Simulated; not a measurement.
Level of theory: DFT PBE, scalar-relativistic, plane waves, PAW. Several structures of Sb2O from a search were relaxed, and the powder pattern of one of them was computed from 10° to 70° in 2θ (λ = 1.5406 Å).

Cu Kα1 powder pattern (kinematic, no thermal factors).
```tsv
2θ (°)	relative intensity
22.39	9
22.75	2
23.08	2
23.23	100
28.08	71
28.33	80
36.02	34
36.67	30
37.23	29
37.48	31
39.23	25
40.11	1
40.73	1
41.38	26
45.65	3
45.71	16
46.35	2
46.40	3
46.45	4
46.45	16
46.98	1
47.17	16
47.48	19
47.98	2
48.80	15
55.02	10
55.81	11
56.62	11
56.84	2
57.12	10
57.79	1
58.05	6
58.08	1
58.20	1
58.61	9
58.87	1
61.56	2
62.02	3
62.40	6
62.62	6
63.43	7
63.53	6
63.83	6
64.28	5
64.30	4
64.35	6
64.69	5
66.10	6
67.36	5
67.74	6
68.59	4
69.62	4
69.84	4
```

**Question.** Which structure gives it?
A.

```cif
data_structure
_symmetry_space_group_name_H-M 'P4/nmm:1'
_symmetry_Int_Tables_number 129
_cell_length_a 4.2067
_cell_length_b 4.2067
_cell_length_c 7.6075
_cell_angle_alpha 90.000
_cell_angle_beta 90.000
_cell_angle_gamma 90.000
_cell_volume 134.62
loop_
_atom_site_label
_atom_site_type_symbol
_atom_site_symmetry_multiplicity
_atom_site_Wyckoff_symbol
_atom_site_fract_x
_atom_site_fract_y
_atom_site_fract_z
_atom_site_occupancy
Sb1 Sb 2 c 0.50000 0.00000 0.13917 1
Sb2 Sb 2 b 0.50000 0.50000 0.50000 1
O1 O 2 a 0.00000 0.00000 0.00000 1
```

B.

```cif
data_structure
_symmetry_space_group_name_H-M 'Cc'
_symmetry_Int_Tables_number 9
_cell_length_a 4.7955
_cell_length_b 8.1996
_cell_length_c 8.2976
_cell_angle_alpha 90.000
_cell_angle_beta 106.000
_cell_angle_gamma 90.000
_cell_volume 313.63
loop_
_atom_site_label
_atom_site_type_symbol
_atom_site_symmetry_multiplicity
_atom_site_Wyckoff_symbol
_atom_site_fract_x
_atom_site_fract_y
_atom_site_fract_z
_atom_site_occupancy
Sb1 Sb 4 a 0.44208 0.31843 0.54262 1
Sb2 Sb 4 a 0.46494 0.03434 0.75841 1
O1 O 4 a 0.84220 0.01493 0.19885 1
```

C.

```cif
data_structure
_symmetry_space_group_name_H-M 'P-1'
_symmetry_Int_Tables_number 2
_cell_length_a 4.4268
_cell_length_b 4.4823
_cell_length_c 5.0394
_cell_angle_alpha 115.335
_cell_angle_beta 115.338
_cell_angle_gamma 91.775
_cell_volume 78.82
loop_
_atom_site_label
_atom_site_type_symbol
_atom_site_symmetry_multiplicity
_atom_site_Wyckoff_symbol
_atom_site_fract_x
_atom_site_fract_y
_atom_site_fract_z
_atom_site_occupancy
Sb1 Sb 2 i 0.73264 0.77107 0.49763 1
O1 O 1 e 0.50000 0.50000 0.00000 1
```

D.

```cif
data_structure
_symmetry_space_group_name_H-M 'P1'
_symmetry_Int_Tables_number 1
_cell_length_a 4.3636
_cell_length_b 4.5907
_cell_length_c 4.8842
_cell_angle_alpha 62.601
_cell_angle_beta 65.046
_cell_angle_gamma 89.468
_cell_volume 76.65
loop_
_atom_site_label
_atom_site_type_symbol
_atom_site_symmetry_multiplicity
_atom_site_Wyckoff_symbol
_atom_site_fract_x
_atom_site_fract_y
_atom_site_fract_z
_atom_site_occupancy
Sb1 Sb 1 a 0.77254 0.75806 0.50108 1
Sb2 Sb 1 a 0.29340 0.32516 0.49242 1
O1 O 1 a 0.43407 0.41679 0.00650 1
```

**Answer.** D. Its strongest line, at 2θ = 23.23°, has d = λ/(2 sin θ) = 3.827 Å and is the (0 0 1) reflection of the conventional P1 cell with a = 4.364 Å, b = 4.591 Å, c = 4.884 Å, α = 62.6°, β = 65.0°, γ = 89.5°. The others have their strongest lines at 22.4° (P-1); 31.3° (Cc); 32.3° (P4/nmm). In energy it is the lowest of those shown.

These are computed cells and needn't be stable.

Timing: 4 of the runs behind this (PBE cell relaxation; inputs of 3 to 6 atoms) took 49 s to 4 min of wall time each, on one thread of AMD EPYC 9R45 (Zen 5). Launch command: `dft run input.yaml --threads 1 --pin off --max-ram 2560MiB --backend cpu --events-out ev --progress --plain --runs-dir out`. The hosts were shared, and the program was a development build.
